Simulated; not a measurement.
Elastic constants of BiW: input and output

Level of theory: DFT PBE, scalar-relativistic, plane waves, PAW.

It can be run as:
```bash
dft run input.yaml --threads 1 --pin off --backend cpu --events-out ev --progress --plain --runs-dir out  # memory cap (--max-ram) not shown
```

Input (bare energies are in eV):
```yaml
crystal:
  lattice:
    - [0.0, 2.8680204903, 2.8680204903]
    - [2.8680204903, 0.0, 2.8680204903]
    - [2.8680204903, 2.8680204903, 0.0]
  atoms:
    - { symbol: Bi, position: [0.5, 0.5, 0.5] }
    - { symbol: W, position: [0.0, 0.0, 0.0] }
basis:
  ecutwfc: 420
kpoints:
  mp_grid: { grid: [12, 12, 12] }
hamiltonian:
  xc: pbe
scf:
  occupations: { method: fermi_dirac, width: 0.15 }
output:
  forces: true
  stress: true
  eigenvalues: true
elastic:
  mode: relaxed_ion
  amplitude: 0.005
```

From the output:
```
--- Elastic constants: 2 strain directions × 4 members + reference (group order 48) ---
  dense FFT box of the reference and of every strained cell: 30×30×30
  strains applied: 11, 23; error gains: componentwise 1.00 (the most a stress slope's error grows in a printed constant), spectral 1.73 (1 for all six strains in a standard setting)
  C = ∂σ_k/∂η_j (tension-positive GPa; Voigt order 11 22 33 23 13 12):
       227.286     40.420     40.420      0.000     -0.000     -0.000
        40.420    227.286     40.420     -0.000      0.000     -0.000
        40.420     40.420    227.286      0.000      0.000      0.000
         0.000     -0.000     -0.000    -50.784     -0.000     -0.000
        -0.000      0.000      0.000      0.000    -50.784     -0.000
        -0.000      0.000      0.000     -0.000      0.000    -50.784
  reference stress σ⁰ (GPa):      0.001      0.001      0.001     -0.000     -0.000     -0.000
  C* (energy form; C + prestress term) asymmetry max|C*_kj − C*_jk| = 8.106e-17 GPa — a small one proves nothing (zero by symmetry where the batch's group is 432, −43m or m−3m); a large one is finite-difference/SCF noise where every solve ...
  moduli (Voigt/Reuss/Hill, GPa): K = 102.71/102.71/102.71   G = 6.90/-132.74/-62.92   E = -237.18   ν = 0.885
  mechanically stable: NO (min eigenvalue of sym C = -50.78 GPa)
  strain η (Voigt 11):  stress-route row diagonal C_11 = 227.29 GPa, energy-path curvature d²(F+E_count+ΔE)/dδ²/Ω₀ = 227.28 GPa
    cells at ±δ against ±2δ: C11 227.44 and 227.92 GPa, apart by 0.21 % of the column's largest entry
         δ    σ_11 (GPa) F (eV) n_scf n_hpsi n_pw
    -1.000e-2      -2.4481      -22777.7990026      10   66846    934   relax 0 steps, max|allowed force component| 8.80e-29 eV/Å
    -5.000e-3      -1.1783      -22777.8016614       4   48728    941   relax 0 steps, max|allowed force component| 2.60e-29 eV/Å
     5.000e-3       1.0961      -22777.8016983       5   59079    944   relax 0 steps, max|allowed force component| 6.41e-30 eV/Å
     1.000e-2       2.1102      -22777.7993282       8   57108    952   relax 0 steps, max|allowed force component| 1.63e-29 eV/Å
  strain η (Voigt 23):  stress-route row diagonal C_44 = -50.78 GPa, energy-path curvature d²(F+E_count+ΔE)/dδ²/Ω₀ = -50.79 GPa
    cells at ±δ against ±2δ: C44 -50.73 and -50.55 GPa, apart by 0.35 % of the column's largest entry
         δ    σ_23 (GPa) F (eV) n_scf n_hpsi n_pw
    -1.000e-2       0.5055      -22777.8032651       9  108154    941   relax 0 steps, max|allowed force component| 2.06e-28 eV/Å
    -5.000e-3       0.2536      -22777.8027035       5   85628    941   relax 0 steps, max|allowed force component| 9.88e-29 eV/Å
     5.000e-3      -0.2536      -22777.8027035       5   84698    941   relax 0 steps, max|allowed force component| 1.58e-28 eV/Å
     1.000e-2      -0.5055      -22777.8032651       8   93758    941   relax 0 steps, max|allowed force component| 1.59e-28 eV/Å
```

The cell was built by swapping an element in a database structure (itself possibly hypothetical) and relaxing; it need not be the stable form of this composition. In a metal, frequencies and elastic constants depend on the k mesh and the smearing, soft modes and shear constants most. Spin–orbit coupling is left out, which can shift energies with elements as heavy as these.

As the tensor has a negative eigenvalue, the Reuss and Hill moduli of a polycrystal, and E and ν formed from them, have no physical meaning here.

Run time: the PBE elastic-constant run behind this (2 atoms in its input) took 98 s on one thread (processor not recorded). The program was a development build.
